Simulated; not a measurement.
CsGeI3 (cubic perovskite), relaxed with r2SCAN. The symmetry is Pm-3m (No. 221, cubic); conventional cell a = 5.962 Å, 42.38 Å³ an atom. Cs is surrounded by 12 I at 4.22 Å; Ge is surrounded by 6 I at 2.98 Å; I is surrounded by 2 Ge at 2.98 Å and 4 Cs at 4.22 Å.

The axes x, y and z are those of this cell:
```yaml
crystal:
  lattice:
    - [5.96156, 0.00000, 0.00000]
    - [0.00000, 5.96156, 0.00000]
    - [0.00000, 0.00000, 5.96156]
  atoms:
    - { symbol: Cs, position: [0.00000, 0.00000, 0.00000] }
    - { symbol: Ge, position: [0.50000, 0.50000, 0.50000] }
    - { symbol: I, position: [0.50000, 0.50000, 0.00000] }
    - { symbol: I, position: [0.50000, 0.00000, 0.50000] }
    - { symbol: I, position: [0.00000, 0.50000, 0.50000] }
```

Unstrained: With PBE the gap is 0.564 eV and direct, at R. With r2SCAN the gap is 0.633 eV and direct, at R. The HSE06 gap is direct at R: 0.942 eV. Meshes: PBE 4×4×4, r2SCAN 4×4×4, HSE06 4×4×4. Strains are changes of length per length. After each strain the atoms were relaxed again with r2SCAN within the symmetry that the strain leaves, so tilts or polar shifts that break it weren't tested; points keep the names that they have in the unstrained zone. The calculation is spin-unpolarised, and the structure need not be a phase that has been made.

Q: For epitaxial -3.0 % in the xy plane, how far does the free direction move, and what happens to the gap?

A: The normal strain at zero normal stress is +1.10 %, 0.37 of the in-plane strain with the sign turned. PBE: the gap goes from 0.564 to 0.156 eV (-0.408 eV). r2SCAN: the gap goes from 0.633 to 0.200 eV (-0.433 eV). HSE06: the gap goes from 0.942 to 0.498 eV (-0.444 eV).

Q: Estimate what uniaxial +0.5 % along x, other directions held does to the gap.

A: PBE: the gap goes from 0.564 to 0.560 eV (-0.004 eV). r2SCAN: the gap goes from 0.633 to 0.630 eV (-0.003 eV). HSE06: the gap goes from 0.942 to 0.941 eV (-0.001 eV). The r2SCAN energy rises by 0.1 meV an atom.

Q: One strain changed the r2SCAN stress by xx -2.14, yy -2.14, zz -2.14 GPa (compression positive) and the gap by +0.443 eV (PBE), +0.481 eV (r2SCAN), +0.513 eV (HSE06). Which kind of strain was it, and roughly how large?

A: Isotropic +5.0 % on every length. The pattern of the stress gives the kind; the size needs the stiffness, so it is an estimate.

Q: Estimate what epitaxial -4.0 % in the xy plane, free normal strain +1.51 % does to the gap.

A: PBE: gap 0.56 before, 0 after (eV); it has closed. r2SCAN: the gap goes from 0.633 to 0.029 eV (-0.604 eV); so small a gap is at the limit of these settings. HSE06: the gap goes from 0.942 to 0.321 eV (-0.621 eV). The r2SCAN energy rises by 25.4 meV an atom.

No spin-orbit coupling is included; it can move band edges with weight on the heavy atoms by tenths of an eV.

The meshes of the hybrids are coarse, so their gaps aren't converged to the digits shown.

Wall-clock times with 5 atoms in the input: PBE single point (5 runs), 1.3 to 2.2 s each; r2SCAN single point (5 runs), 3 to 4.3 s each; HSE06 single point (5 runs), 69 to 81 s each. They ran on 4 threads of Intel Xeon 6975P-C (Granite Rapids). Launch command: `dft run input.yaml --threads 4 --pin off --max-ram 4608MiB --backend cpu --events-out ev --progress --plain --runs-dir out`. The times give a sense of scale, and aren't a controlled comparison. The hosts were shared with other jobs. The program was a development build.
